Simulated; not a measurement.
All numbers below come from an electronic-structure code, DFT PBE, scalar-relativistic, plane waves, PAW, and for the lanthanide a 4f-in-core norm-conserving potential. All cells share a 660 eV cutoff and Γ-centred k meshes spaced about 0.3 Å⁻¹ or finer (0.25 for metals, 2π included). No spin polarisation.

These are static total energies at zero pressure.

Two relaxed structures of PrYSe3:

A.

```xyz
5
Lattice="4.1717 0.0000 0.0000 0.3747 5.8935 0.0000 0.3925 1.6732 6.0924" Properties=species:S:1:pos:R:3 pbc="T T T"
Pr    2.4694    3.7833    3.0462
Y     2.0858    0.0000    0.0000
Se    0.4229    2.0182    4.1707
Se    4.5159    5.5485    1.9217
Se    2.2732    2.9467    0.0000
```

B.

```xyz
10
Lattice="3.8334 2.2132 6.3275 -3.8334 2.2132 6.3275 0.0000 -4.4265 6.3275" Properties=species:S:1:pos:R:3 pbc="T T T"
Pr    0.0000    0.0000    0.0000
Pr    0.0000    0.0000    9.4912
Y     0.0000    0.0000    4.7456
Y     0.0000    0.0000   14.2369
Se    1.1103    2.2132   11.0731
Se   -2.4719   -0.1451   11.0731
Se    1.3616   -2.0682   11.0731
Se   -1.1103   -2.2132    7.9094
Se    2.4719    0.1451    7.9094
Se   -1.3616    2.0682    7.9094
```

Question: Which would you expect to be lower, and how large is the difference?

Answer: A is lower, by 27 meV/atom. A has space group P-1 (No. 2), 30.0 Å³/atom and no gap on its mesh; B has space group R-3c (No. 167), 32.2 Å³/atom and a gap of 1.30 eV. Counting Se atoms around Pr and Y (those within 1.25 times the shortest such distance or 1.15 times the sum of covalent radii, 1.27 where that leaves under three), A has Pr 6, Y 6 and B has Pr 6, Y 3. The denser one is the lower, and pressure would at first widen the difference. In A, Pr is surrounded by 4 Se at 2.93–2.98 Å, 2 Se at 3.17 Å and 2 Y at 3.71 Å; Y has 6 Se at 2.83–2.95 Å and 2 Pr at 3.71 Å; Se on a site of symmetry 1 has 2 Y at 2.83–2.88 Å, 2 Pr at 2.93–2.98 Å and 1 Se at 3.29 Å; 1 more site not described. In B, Pr has 6 Se at 2.94 Å; Y is surrounded by 3 Se at 2.72 Å; Se is surrounded by 1 Y at 2.72 Å and 2 Pr at 2.94 Å. Both come from trial cells of a structure search, whose lowest cell (Pm, 36.2 Å³/atom) lies 158 meV/atom below the lower of the two.

Kohn–Sham gaps at this level usually fall short of measured ones. The zero gap of P-1 may come from the functional, which often closes small gaps, or the cell may be a true semimetal. Cells relaxed within their symmetry can be saddle points. Some types were kept out of the candidates beforehand, so the set may lack a known form.

The lanthanide is trivalent by construction, without f bands, f moments or other valences.

Run times: 3 of the runs behind this (PBE cell relaxation; inputs of 5 to 10 atoms) took 7.2 to 23 min of wall time each, on one thread of Arm Neoverse V1. Launch command: `dft run input.yaml --threads 1 --pin off --max-ram 2816MiB --backend cpu --events-out ev --progress --plain --runs-dir out`. The hosts were shared, and the program was a development build.
